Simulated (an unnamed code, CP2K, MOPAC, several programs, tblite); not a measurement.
Energy against volume for AlBP2, ordered on the zincblende lattice (R3m) with 4 atoms a cell, at fixed shape and fractional coordinates, computed by several methods (PBE and r2SCAN, where shown, with plane waves in the unnamed code); the cell shown is that of r2SCAN. With free coordinates or axes held, a curve is too stiff, and on another method's shape its minimum isn't the method's own volume. It is trigonal, R3m (No. 160); conventional cell a = 3.529 Å, c = 17.851 Å, 16.05 Å³ an atom. B has 4 P at 1.97–2.13 Å; Al has 4 P at 2.26–2.37 Å; P has 3 B at 2.13 Å and 1 Al at 2.37 Å; P has 1 B at 1.97 Å and 3 Al at 2.26 Å. The cell comes from a prototype generator: it can be a known phase or a hypothetical one. Spin polarisation is off. Energies count from each curve's lowest point; fits are third-order Birch-Murnaghan.

```
B Al P
1.0
     1.76468    1.01884    5.95041
    -1.76468    1.01884    5.95041
     0.00000   -2.03768    5.95041
B Al P
1 1 2
Direct
  0.99794 0.99794 0.99794
  0.49873 0.49873 0.49873
  0.36594 0.36594 0.36594
  0.88739 0.88739 0.88739
```

r2SCAN, on the shape of its own relaxed cell:
```csv
V (Å³/atom),E (meV/atom)
15.085,23.42
15.566,5.55
16.048,0.00
16.529,5.04
17.010,19.21
```
V₀ = 16.05 Å³ an atom and B₀ = 117 GPa.

Question: PBE/DZVP (CP2K), on the shape of the cell shown, gives

| V (Å³/atom) | E (meV/atom) |
| --- | --- |
| 14.122 | 116.76 |
| 15.085 | 30.39 |
| 16.048 | 0.00 |
| 17.010 | 11.22 |
| 17.973 | 53.31 |

What equilibrium volume and bulk modulus follow?

Answer: V₀ = 16.23 Å³ an atom and B₀ = 109 GPa.

PBE, on the shape of its own relaxed cell:
```tsv
V (Å³/atom)	E (meV/atom)
15.221	22.24
15.706	5.29
16.192	0.00
16.678	4.74
17.164	18.08
```
V₀ = 16.19 Å³ an atom and B₀ = 110 GPa.

Question: GFN1-xTB (tblite), on the shape of the cell shown, as a cluster of 108 atoms at the zone centre, gives
```tsv
V (Å³/atom)	E (meV/atom)
14.122	201.58
15.085	80.83
16.048	17.82
17.010	0.00
17.973	15.59
```
This method gives a far smaller gap than DFT in a full basis, or none.
What equilibrium volume and bulk modulus follow?

Answer: V₀ = 17.00 Å³ an atom and B₀ = 100 GPa.

PM7 (MOPAC), on the shape of the cell shown, as a cluster of 108 atoms at the zone centre:
```csv
V (Å³/atom),E (meV/atom)
14.122,796.29
15.085,413.51
16.048,178.24
17.010,49.79
17.973,0.00
```
The lowest point is an end point, so the minimum isn't bracketed.

Wall-clock times, where recorded: PBE single point in the unnamed code (5 runs, 4 atoms), 2.5 to 2.9 s each on 2 threads; r2SCAN single point in the unnamed code (5 runs, 4 atoms), 6.7 to 7.2 s each on 2 threads. They ran on Arm Neoverse V2. The times give a sense of scale. The hosts were shared with other jobs. The unnamed code was a development build.
